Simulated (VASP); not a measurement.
Set up this calculation in VASP 6.6.1, as the native input.

- Task: single point
- Functional: PBE
- Potentials or basis: VASP PAW PBE potentials, release 64 (Ga_d, In_d, N)
- Cutoff: 520 eV
- k mesh: 12 × 12 × 4
- Occupations: fermi-dirac, width 0.02 eV
- Spin: no spin polarisation
- Dipole correction: no
- Further INCAR settings: ALGO = Normal; EDIFF = 1e-06; NBANDS = 26

The structure of InGaN2 lies in POSCAR:

```
InGaN2
1.0
    3.3956910415      0.0000000000      0.0000000000
   -1.6978455208      2.9407547054      0.0000000000
    0.0000000000      0.0000000000      5.5607190805
Ga In N
1 1 2
Direct
    0.3333333333      0.6666666667      0.0023632956
    0.6666666667      0.3333333333      0.5001273838
    0.3333333333      0.6666666667      0.3523524303
    0.6666666667      0.3333333333      0.8951568903
```

The cell was built by a generator and needn't be a form met in nature.

One way to write it, as run:

INCAR

```
ALGO     = Normal         # electronic algorithm
EDIFF    = 1E-6           # SCF threshold, eV
ENCUT    = 520            # plane-wave cutoff, eV
GGA      = PE             # functional
ISIF     = 2              # what is computed and relaxed
ISMEAR   = -1             # smearing method
LASPH    = True           # aspherical terms in the spheres
LCHARG   = False          # write CHGCAR
LREAL    = False          # projectors in reciprocal space
LWAVE    = False          # write WAVECAR
NBANDS   = 26             # bands
NELM     = 100            # most SCF steps
PREC     = Accurate       # precision mode
SIGMA    = 0.02           # smearing width, eV
```

KPOINTS

```
k-points
0
Gamma
  12 12 4
```

Potentials or basis: VASP PAW PBE potentials, release 64 (Ga_d, In_d, N).

Run with:

```bash
$ cat potpaw_PBE.64/Ga_d/POTCAR potpaw_PBE.64/In_d/POTCAR potpaw_PBE.64/N/POTCAR > POTCAR
$ mpirun -np 1 vasp_std > vasp.out
```

Results of the run:

- Pressure: 0.2 GPa
- Largest force: 0.019 eV/Å
- Band gap on the k mesh: 0.21 eV, direct

Caveat: spin-orbit coupling is left out, which moves the levels of the heavy elements.

It took 65 s on 1 thread of AMD EPYC 9R45 96-Core Processor (Zen 5) (shared host), peak memory 0.21 GiB.
